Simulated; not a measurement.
# K3Te2: from a trial structure to a relaxed crystal

All numbers below come from DFT PBE, scalar-relativistic, plane waves, PAW. Cutoff 420 eV, Γ-centred k mesh, Gaussian smearing, no spin polarisation in the final step.

The start is a random cell of K3Te2 with space group P6mm (No. 183), drawn with lower limits on the distances.

```
CELL_PARAMETERS angstrom
5.86872 0.00000 0.00000
-2.93436 5.08246 0.00000
0.00000 0.00000 6.12751
ATOMIC_POSITIONS crystal
K 0.50000 0.00000 0.56996
K 0.00000 0.50000 0.56996
K 0.50000 0.50000 0.56996
Te 0.66667 0.33333 0.00000
Te 0.33333 0.66667 0.00000
```

Cell and atoms relax at zero pressure; the relaxation can't lower the symmetry of the start. After a coarse first stage the cell is made exact in the group found at 0.06 Å.

The zero of energy is the elements' standard structures at the same level; no fitted shifts are applied.

Task: What does it relax into?

Result: It ends in P6/mmm (No. 191). Conventional cell: a = 9.859 Å, c = 4.012 Å. K has 4 Te at 3.48 Å and 2 K at 4.01 Å; around Te lie 6 K at 3.48 Å and 2 Te at 4.01 Å.

```cif
data_structure
_symmetry_space_group_name_H-M 'P6/mmm'
_symmetry_Int_Tables_number 191
_cell_length_a 9.8589
_cell_length_b 9.8589
_cell_length_c 4.0117
_cell_angle_alpha 90.000
_cell_angle_beta 90.000
_cell_angle_gamma 120.000
_cell_volume 337.69
loop_
_atom_site_label
_atom_site_type_symbol
_atom_site_symmetry_multiplicity
_atom_site_Wyckoff_symbol
_atom_site_fract_x
_atom_site_fract_y
_atom_site_fract_z
_atom_site_occupancy
K1 K 3 g 0.50000 0.00000 0.50000 1
Te1 Te 2 c 0.66667 0.33333 0.00000 1
```

Task: What are its volume, energy, density and gap?

Result: The volume per atom is 67.54 Å³ and the density is 1.83 g/cm³. The energy over the elements is -0.81 eV/atom and the gap on the 6×6×10 mesh is 0 eV (a metal).

The final run used a 6×6×10 mesh on its 5-atom cell and 0.10 eV smearing. For metals, differences of a few meV/atom aren't resolved. Spin–orbit coupling is left out. Symmetry constrained the relaxation, so the result can be a saddle point.

Cost: 2 runs of about 4.4 core-minutes in all, on Arm Neoverse V2 (shared hosts).